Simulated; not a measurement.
Method: DFT PBE, scalar-relativistic, plane waves, PAW. Cutoff 420 eV, Γ-centred meshes of about 0.25 Å⁻¹ or finer for metals and 0.3 Å⁻¹ for insulators (2π included), Gaussian smearing. No spin polarisation.

Temperature and zero-point effects are left out.

Two relaxed structures of SrAl2O5:

A.

Space group Imm2 (No. 44). a = 4.441 Å, b = 9.293 Å, c = 4.958 Å, α = 90.00°, β = 90.00°, γ = 90.00°
```tsv
atom	site	symmetry	x	y	z
Sr	2a	mm2	0.0000	0.0000	0.8636
Al	4d	m..	0.0000	0.3202	0.9200
O	2b	mm2	0.5000	0.0000	0.5487
O	8e	1	0.7515	0.2019	0.1275
```

B.

Space group Pmmn:1 (No. 59). a = 3.513 Å, b = 10.658 Å, c = 5.903 Å, α = 90.00°, β = 90.00°, γ = 90.00°
```tsv
atom	site	symmetry	x	y	z
Sr	2b	mm2	0.0000	0.5000	0.9419
Al	4e	m..	0.5000	0.6460	0.5116
O	4e	m..	0.5000	0.5711	0.2240
O	2a	mm2	0.5000	0.5000	0.6647
O	4e	m..	0.0000	0.6912	0.6099
```

Question: Which is lower in energy, and by how much?

Answer: B is lower, by 215 meV/atom. A has space group Imm2 (No. 44), 12.8 Å³/atom and no gap on its mesh; B has space group Pmmn (No. 59), 13.8 Å³/atom and a gap of 3.57 eV. Counting O atoms around Al and Sr (those within 1.25 times the shortest such distance or 1.15 times the sum of covalent radii, 1.27 where that leaves under three; a plus sign parts nearer from farther groups), A has Sr 6, Al 5 and B has Sr 6+2, Al 5. B holds O–O pairs (shortest 1.51 Å, as in peroxide); in A the shortest O–O distance is 2.21 Å. The lower one is the more open, so pressure narrows the difference. In A, around Sr lie 4 O at 2.54 Å, 2 O at 2.71 Å, 2 Al at 2.99 Å and 4 O at 3.21 Å; Al is surrounded by 5 O at 1.79–1.87 Å and 1 Sr at 2.99 Å; around O on a site of symmetry mm2 lie 2 Al at 1.79 Å and 2 Sr at 2.71 Å; 1 more site not described. In B, Sr has 6 O at 2.40–2.54 Å, 2 O at 2.83 Å and 4 Al at 3.46 Å; Al has 5 O at 1.80–1.91 Å, 2 Al at 2.83 Å, 1 O at 2.87 Å, 1 Al at 3.11 Å and 2 Sr at 3.46 Å; around O on a site of symmetry m lie 1 O at 1.51 Å, 1 Al at 1.88 Å and 2 Sr at 2.54 Å; 2 more sites not described. Both come from trial cells of a structure search.

Kohn–Sham gaps at this level usually fall short of measured ones. A magnetic state wasn't ruled out in cells without spin, among them Imm2. With atoms moved at random, B came back. A had no clear such test and can be a saddle point.

Wall time of the runs, where recorded: PBE single point (2 runs, 8 atoms), 15 to 18 s each on one thread; PBE cell relaxation (2 runs, 8 to 16 atoms), 45 s to 3.5 min each on one thread; PBE phonon run, 5 min on 3 threads. They ran on Intel Xeon 6975P-C (Granite Rapids). Launch command of the longest: `dft run input.yaml --threads 3 --pin off --max-ram 7680MiB --backend cpu --events-out ev --progress --plain --runs-dir out`. Each time covers all that its run computed. The hosts were shared, so the times are rough. The program was a development build.
